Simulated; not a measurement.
**LaPt5: Li interstitial**

Computed with a plane-wave PAW code (scalar-relativistic, PAW set soft_2): PBEsol, no spin polarisation, 420 eV cutoff, k-mesh 3×3×3.

The relaxed host crystal (no gap at this level of theory):

```xyz
6
Lattice="5.3860 0.0000 0.0000 -2.6930 4.6644 0.0000 0.0000 0.0000 4.3668" Properties=species:S:1:pos:R:3 pbc="T T T"
La    0.0000    0.0000    0.0000
Pt    0.0000    3.1096    0.0000
Pt    2.6930    1.5548    0.0000
Pt    2.6930    0.0000    2.1834
Pt    1.3465    2.3322    2.1834
Pt   -1.3465    2.3322    2.1834
```

Supercell of 18 atoms, rows of the matrix [[-1,0,1],[0,-1,1],[1,1,1]] times the cell vectors; Li interstitial at (0.000, 0.083, 0.500) in fractions of the cell above. Atoms are relaxed at the host's cell, from a start shaken by 0.05 Å near the defect.

Distances from the added Li (Å), by shell of the perfect crystal:

| shell | perfect crystal | relaxed, charge 0 |
| --- | --- | --- |
| 2 La | 2.23 | 2.73 |
| 1 Pt | 2.24 | 2.67 |
| 2 Pt | 2.50 | 2.68 |
| 2 Pt | 2.94 | 2.69 |

| charge | gap of the cell on the mesh (eV) |
| --- | --- |
| 0 | 0.00 |

Formation energy of the neutral defect: 0.23 eV, taking atoms from and to the elements' standard states (no corrections for gases), so it belongs to those chemical potentials alone.

Caveats: small supercell, so energies and levels can be off by tenths of an eV; one random start near the defect, so other minima are possible.

Wall time of the runs, where recorded: PBEsol single point (18 atoms), 2 s; PBEsol cell relaxation (6 atoms), 8 s; PBEsol relaxation (19 atoms), 60 s. They ran on 8 threads of Intel Xeon Platinum 8488C (Sapphire Rapids). This isn't a like-for-like benchmark. The machines were shared, so the times are rough. The program was a development build.
